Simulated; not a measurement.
# Structure search for Ca3Si2N

The calculation used an electronic-structure code, DFT PBE, scalar-relativistic, plane waves, PAW. All cells share a 420 eV cutoff and Γ-centred k meshes spaced at most about 0.3 Å⁻¹ (about 0.25 or finer for metals, 2π included). Spin is collinear in cells that carry moments; the others ran without spin or lost their moments.

Energies over the elements count from the elements' standard structures at the same level (N₂ as a molecule), with no fitted energy shifts.

All energies are static (0 K, no zero-point motion). The comparison covers the computed candidates alone. A magnetic state wasn't ruled out in cells without spin, among them P4mm at 29.3 Å³/atom, P4mm at 25.4 Å³/atom, P-4m2, Fmmm, P-6m2. The magnetic state reached may not be the lowest.

Invented guesses were relaxed alike, and ends that match in structure, energy and magnetic state were merged. ΔE counts from the first row. Coordination counts Ca or Si atoms around N (for each partner element, those within 1.25 times its shortest distance or 1.15 times the sum of covalent radii, where it is the nearest in units of that sum or under 1.3; a plus sign parts groups by distance over the sum of covalent radii). The ends were matched against large subsets of the Crystallography Open Database and the Materials Project, so a missing match doesn't prove that a structure is unreported.

```tsv
#	reached from	type and space group	atoms	Å³/atom	coordination	ΔE (meV/atom)	gap on mesh (eV)	moments	in databases
1	random cell	P4mm (No. 99)	6	29.3	N 1+4	0	0.00	none	no match
2	random cell	P4mm (No. 99)	6	25.4	N 5	117	0.00	none	no match
3	Zr2CuSb3 type (P-4m2)	P-4m2 (No. 115)	6	22.4	N 4	321	0.00	none	no match
4	random cell	Fmmm (No. 69)	6	31.6	N 4	343	0.00	none	no match
5	La2Al3Ge type (P-6m2)	P-6m2 (No. 187)	6	21.4	N 3+2	589	0.00	none	no match
6	random cell	P4/mmm (No. 123)	6	36.6	N 4	1336	0.00	parallel, 0.6 μB	no match
```

The lowest: Space group P4mm (No. 99), tetragonal, a = 5.504 Å, c = 5.808 Å. Ca on a site of symmetry 4mm has 2 Si at 2.82–2.99 Å; Ca on a site of symmetry 2mm has 2 Si at 2.77 Å and 2 N at 2.80 Å; Si on its first site is surrounded by 1 N at 1.65 Å; around Si on its second site lie 6 Ca at 2.77–2.99 Å; N has 1 Si at 1.65 Å and 4 Ca at 2.80 Å. Its energy over the elements is −0.11 eV/atom. A negative formation energy is needed for stability but isn't enough: competing phases decide. An observed structure of this formula, if there is one, may be missing.

```
Ca Si N
1.0
     5.50384    0.00000    0.00000
     0.00000    5.50384    0.00000
     0.00000    0.00000    5.80849
Ca Si N
3 2 1
Direct
  0.00000 0.00000 0.95646
  0.00000 0.50000 0.49072
  0.50000 0.00000 0.49072
  0.50000 0.50000 0.86466
  0.00000 0.00000 0.44234
  0.50000 0.50000 0.58027
```

The second: Space group P4mm (No. 99), tetragonal, a = 4.262 Å, c = 8.383 Å. Ca on a site of symmetry 4mm is surrounded by 1 N at 2.27 Å and 4 Si at 3.07 Å; Ca on a site of symmetry 2mm has 2 N at 2.32 Å and 1 Si at 2.99 Å; Si has 3 Ca at 2.99–3.07 Å and 4 Si at 3.01 Å; N has 5 Ca at 2.27–2.32 Å. Counting Ca or Si atoms around N, the first has N 1+4 and the second has N 5. Cells relaxed within their symmetry can be saddle points.

```cif
data_structure
_symmetry_space_group_name_H-M 'P 1'
_symmetry_Int_Tables_number 1
_cell_length_a 4.2622
_cell_length_b 4.2622
_cell_length_c 8.3830
_cell_angle_alpha 90.000
_cell_angle_beta 90.000
_cell_angle_gamma 90.000
_cell_volume 152.29
loop_
_atom_site_label
_atom_site_type_symbol
_atom_site_fract_x
_atom_site_fract_y
_atom_site_fract_z
_atom_site_occupancy
Ca1 Ca 0.00000 0.00000 0.81638 1
Ca2 Ca 0.50000 0.00000 0.19601 1
Ca3 Ca 0.00000 0.50000 0.19601 1
Si1 Si 0.50000 0.00000 0.55214 1
Si2 Si 0.00000 0.50000 0.55214 1
N1 N 0.00000 0.00000 0.08668 1
```

Some types were kept out of the candidates beforehand, so the set may lack a known form.
